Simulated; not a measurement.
# Relaxing ScC2

All numbers below come from DFT PBE, scalar-relativistic, plane waves, PAW. Cutoff 420 eV, Γ-centred k mesh, Gaussian smearing, no spin polarisation in the final step.

The start puts ScC2 on the Fe2P structure type (P-62m, No. 189), with Sc in place of P, C in place of Fe, at a guessed volume.

```yaml
crystal:
  lattice:
    - [5.60776, 0.00000, 0.00000]
    - [-2.80388, 4.85646, 0.00000]
    - [0.00000, 0.00000, 3.27954]
  atoms:
    - { symbol: Sc, position: [0.33333, 0.66667, 0.00000] }
    - { symbol: Sc, position: [0.66667, 0.33333, 0.00000] }
    - { symbol: Sc, position: [0.00000, 0.00000, 0.50000] }
    - { symbol: C, position: [0.25600, 0.00000, 0.00000] }
    - { symbol: C, position: [0.74399, 0.74399, 0.00000] }
    - { symbol: C, position: [0.00000, 0.25600, 0.00000] }
    - { symbol: C, position: [0.58901, 0.00000, 0.50000] }
    - { symbol: C, position: [0.41099, 0.41099, 0.50000] }
    - { symbol: C, position: [0.00000, 0.58901, 0.50000] }
```

Cell and atoms relax at zero pressure; the relaxation can't lower the symmetry of the start. After a coarse first stage the cell is made exact in the group found at 0.06 Å.

Formation energies are uncorrected and refer to the elements' standard structures at the same level.

Problem. Which crystal results?

Solution. It keeps P-62m (No. 189), but not the shape of the type it started on. Conventional cell: a = 6.503 Å, c = 2.686 Å. Sc on Wyckoff site c (2 atoms of the primitive cell) is coordinated by 9 C at 2.34–2.43 Å and 2 Sc at 2.69 Å; Sc on Wyckoff site b (1 atom of the primitive cell) is coordinated by 6 C at 2.28 Å, 3 C at 2.50 Å and 2 Sc at 2.69 Å; around C on Wyckoff site f (3 atoms of the primitive cell) lie 2 C at 1.49 Å; C on Wyckoff site g (3 atoms of the primitive cell) has 2 C at 1.49 Å.

```cif
data_structure
_symmetry_space_group_name_H-M 'P-62m'
_symmetry_Int_Tables_number 189
_cell_length_a 6.5032
_cell_length_b 6.5032
_cell_length_c 2.6862
_cell_angle_alpha 90.000
_cell_angle_beta 90.000
_cell_angle_gamma 120.000
_cell_volume 98.38
loop_
_atom_site_label
_atom_site_type_symbol
_atom_site_symmetry_multiplicity
_atom_site_Wyckoff_symbol
_atom_site_fract_x
_atom_site_fract_y
_atom_site_fract_z
_atom_site_occupancy
Sc1 Sc 2 c 0.33333 0.66667 0.00000 1
Sc2 Sc 1 b 0.00000 0.00000 0.50000 1
C1 C 3 f 0.28407 0.00000 0.00000 1
C2 C 3 g 0.38388 0.00000 0.50000 1
```

Problem. What are its volume, energy, density and gap?

Solution. The volume per atom is 10.93 Å³ and the density is 3.49 g/cm³. The energy over the elements is 0.00 eV/atom. The gap on the 6×6×14 mesh is 0 eV (a metal).

The final run used a 6×6×14 mesh on its 9-atom cell and 0.10 eV smearing. For metals, differences of a few meV/atom aren't resolved. Symmetry constrained the relaxation, so the result can be a saddle point.

Cost: 3 runs of about 4.3 core-minutes in all, on Arm Neoverse V2 (shared hosts).